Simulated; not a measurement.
# Energy ranking of LiZr₄N structures

The calculation used DFT PBE, scalar-relativistic, plane waves, PAW. Settings: cutoff 420 eV, Γ-centred meshes spaced at most about 0.3 Å⁻¹, and about 0.25 Å⁻¹ or finer for metals (2π included), Gaussian smearing. No spin polarisation.

Energies over the elements count from the elements' standard structures at the same level (N₂ as a molecule), with no fitted energy shifts.

These are static total energies at zero pressure. Only the structures computed here compete, so a lower one can exist.

Invented guesses were relaxed alike, and ends that match in structure were merged. ΔE counts from the first row. Coordination counts Li or Zr atoms around N (for each partner element, those within 1.25 times its shortest distance or 1.15 times the sum of covalent radii, where it is the nearest in units of that sum or under 1.3). The ends were matched against large subsets of the Crystallography Open Database and the Materials Project, so a missing match doesn't prove that a structure is unreported.

| # | reached from | type and space group | atoms | Å³/atom | coordination | ΔE (meV/atom) | gap on mesh (eV) | in databases |
| --- | --- | --- | --- | --- | --- | --- | --- | --- |
| 1 | a cell proposed by chemical analogy | P-3m1 (No. 164) | 6 | 19.8 | N 6 | 0 | 0.00 | no match |
| 2 | a cell proposed by chemical analogy | R-3m (No. 166) | 6 | 19.8 | N 6 | 20 | 0.00 | no match |
| 3 | a cell proposed by chemical analogy | I4/m (No. 87) | 6 | 18.7 | N 6 | 81 | 0.00 | no match |

The lowest: Space group P-3m1 (No. 164), trigonal, a = 3.199 Å, c = 13.423 Å. Li has 6 Li at 3.20 Å and 6 Zr at 3.30 Å; Zr on its first site is surrounded by 3 N at 2.27 Å and 12 Zr at 3.20–3.24 Å; Zr on its second site is surrounded by 9 Zr at 3.20–3.24 Å and 3 Li at 3.30 Å; around N lie 6 Zr at 2.27 Å. Its energy over the elements is −0.49 eV/atom. A negative formation energy is needed for stability but isn't enough: competing phases decide. An observed structure of this formula, if there is one, may be missing.

```
CELL_PARAMETERS angstrom
3.19899 0.00000 0.00000
-1.59949 2.77041 0.00000
0.00000 0.00000 13.42290
ATOMIC_POSITIONS crystal
Li 0.00000 0.00000 0.00000
Zr 0.66667 0.33333 0.40169
Zr 0.33333 0.66667 0.59831
Zr 0.66667 0.33333 0.79623
Zr 0.33333 0.66667 0.20377
N 0.00000 0.00000 0.50000
```

The second: Space group R-3m (No. 166), trigonal, a = 3.182 Å, c = 40.656 Å. Li is surrounded by 6 Li at 3.18 Å and 6 Zr at 3.32 Å; around Zr on its first site lie 9 Zr at 3.18–3.26 Å and 3 Li at 3.32 Å; around Zr on its second site lie 3 N at 2.26 Å and 12 Zr at 3.18–3.26 Å; N is surrounded by 6 Zr at 2.26 Å. Counting Li or Zr atoms around N, the first and the second both have N 6. Cells relaxed within their symmetry can be saddle points.

```
Li Zr N
1.0
     1.59110    0.91862   13.55184
    -1.59110    0.91862   13.55184
     0.00000   -1.83725   13.55184
Li Zr N
1 4 1
Direct
  0.00000 0.00000 0.00000
  0.40146 0.40146 0.40146
  0.80110 0.80110 0.80110
  0.19890 0.19890 0.19890
  0.59854 0.59854 0.59854
  0.50000 0.50000 0.50000
```

Some candidate types were left out of the draw beforehand, so a known form may be missing.
